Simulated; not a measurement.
181Ta nuclear quadrupole resonance in TaNO

Cell: an entry of the Crystallography Open Database (COD), ions relaxed with PBE at fixed cell.

Space group P2_1/c (No. 14); a = 4.9900, b = 5.0500, c = 5.2000 Å, β = 99.80°.

```
site  Wyckoff  site symmetry       x       y       z
  Ta       4e              1  0.2938  0.0456  0.2159
   N       4e              1  0.4428  0.7559  0.4798
   O       4e              1  0.0621  0.3258  0.3467
```

One atom of each set is listed.

Method: Kohn–Sham DFT, PBEsol, plane waves and PAW, scalar-relativistic, 420 eV cutoff, Γ-centred 6×6×6 k-points, Fermi–Dirac smearing 0.02 eV.

181Ta: I = 7/2, Q = 3170 mb (year-2017 value). Static lattice, zero field.

(1) Predict the zero-field 181Ta lines of each site.

Answers

(1) For I = 7/2 and η = 0 the lines are |C_Q|/14 times 1, 2 and 3; η shifts the lowest up most. At large η the states mix, and weaker lines appear at sums of the main ones; lines under 5 % of the strongest are left out.

| site | atoms | V_zz (10²¹ V/m²) | C_Q (MHz) | η | line frequencies (MHz) |
| --- | --- | --- | --- | --- | --- |
| Ta | 4 | -13.26 | -1016 | 0.78 | 132.3, 162.4, 203.6, 294.6 |

At this cell the PBEsol pressure is -5 GPa, so with PBEsol the cell would shrink if it were relaxed. Without spin–orbit coupling the gradients at and beside Ta can be off by some per cent, at some sites by more.

The run took 18 s of wall time (63 s of CPU time) and 0.92 GiB at its peak, on 4 threads of Intel Xeon Platinum 8259CL CPU @ 2.50GHz (Skylake/Cascade Lake) (x86_64; 16 cores open to the job, memory cap 8.0 GiB, no GPU), a shared host with a load of 0.7 a core.
